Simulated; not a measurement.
Level of theory: DFT PBE, scalar-relativistic, plane waves, PAW. All cells share a 420 eV cutoff and Γ-centred k meshes spaced about 0.3 Å⁻¹ or finer (0.25 for metals, 2π included). No spin polarisation.

Temperature and zero-point effects are left out.

Two forms of In₂Sb₃O were relaxed alike.

A.

```cif
data_structure
_symmetry_space_group_name_H-M 'Cm'
_symmetry_Int_Tables_number 8
_cell_length_a 10.7432
_cell_length_b 4.7963
_cell_length_c 7.5734
_cell_angle_alpha 90.000
_cell_angle_beta 129.209
_cell_angle_gamma 90.000
_cell_volume 302.37
loop_
_atom_site_label
_atom_site_type_symbol
_atom_site_symmetry_multiplicity
_atom_site_Wyckoff_symbol
_atom_site_fract_x
_atom_site_fract_y
_atom_site_fract_z
_atom_site_occupancy
In1 In 2 a 0.94020 0.50000 0.16460 1
In2 In 2 a 0.11207 0.50000 0.86221 1
Sb1 Sb 2 a 0.03217 0.00000 0.51047 1
Sb2 Sb 2 a 0.72828 0.50000 0.31098 1
Sb3 Sb 2 a 0.40997 0.50000 0.86531 1
O1 O 2 a 0.77730 0.00000 0.28643 1
```

B.

```cif
data_structure
_symmetry_space_group_name_H-M 'P4mm'
_symmetry_Int_Tables_number 99
_cell_length_a 4.6142
_cell_length_b 4.6142
_cell_length_c 7.4905
_cell_angle_alpha 90.000
_cell_angle_beta 90.000
_cell_angle_gamma 90.000
_cell_volume 159.48
loop_
_atom_site_label
_atom_site_type_symbol
_atom_site_symmetry_multiplicity
_atom_site_Wyckoff_symbol
_atom_site_fract_x
_atom_site_fract_y
_atom_site_fract_z
_atom_site_occupancy
In1 In 2 c 0.50000 0.00000 0.84675 1
Sb1 Sb 2 c 0.50000 0.00000 0.24148 1
Sb2 Sb 1 a 0.00000 0.00000 0.60104 1
O1 O 1 b 0.50000 0.50000 0.84291 1
```

Task: Which would you expect to be lower, and how large is the difference?

Result: A is lower, by 17 meV/atom. A has space group Cm (No. 8), 25.2 Å³/atom and no gap on its mesh; B has space group P4mm (No. 99), 26.6 Å³/atom and no gap. Counting In or Sb atoms around O (for each partner element, those within 1.25 times its shortest distance or 1.15 times the sum of covalent radii, where it is the nearest in units of that sum or under 1.3; a plus sign parts groups by distance over the sum of covalent radii), A has O 1+3+1 and B has O 4. A holds Sb–Sb pairs (shortest 2.91 Å); in B the shortest Sb–Sb distance is 3.26 Å, near bonding range too. In A, In on its first site is surrounded by 5 Sb at 3.10–3.21 Å, 1 O at 3.12 Å, 2 O at 3.42 Å and 2 Sb at 3.50 Å; around Sb on its first site lie 1 O at 2.12 Å, 4 In at 3.21–3.27 Å and 1 Sb at 3.28 Å; O has 1 Sb at 2.12 Å, 2 Sb at 2.49 Å, 1 In at 2.50 Å, 1 In at 3.12 Å and 2 In at 3.42 Å; 3 more sites not described. In B, In has 2 O at 2.31 Å and 3 Sb at 2.95–2.96 Å; Sb on a site of symmetry 2mm is surrounded by 1 In at 2.96 Å, 4 Sb at 3.26 Å, 2 Sb at 3.55 Å and 2 O at 3.77 Å; O has 4 In at 2.31 Å and 8 Sb at 3.73–3.77 Å; 1 more site not described. Both come from trial cells of a structure search, whose lowest cell (P-4m2, 26.3 Å³/atom) lies 58 meV/atom below the lower of the two.

For metals, differences of a few meV/atom aren't resolved. No dispersion correction is applied, so the spacing and binding between layers, chains or molecules are poorly described (P4mm), and this can change margins and order among such cells. These runs have no spin–orbit coupling, which can matter for Sb. Cells relaxed within their symmetry can be saddle points. Some candidate types were left out of the draw beforehand, so a known form may be missing.

Timing: 3 of the runs behind this (PBE cell relaxation; inputs of 6 atoms) took 3.4 to 12 min of wall time each, on one thread of Arm Neoverse V1. Launch command: `dft run input.yaml --threads 1 --pin off --max-ram 2560MiB --backend cpu --events-out ev --progress --plain --runs-dir out`. The hosts were shared, and the program was a development build.
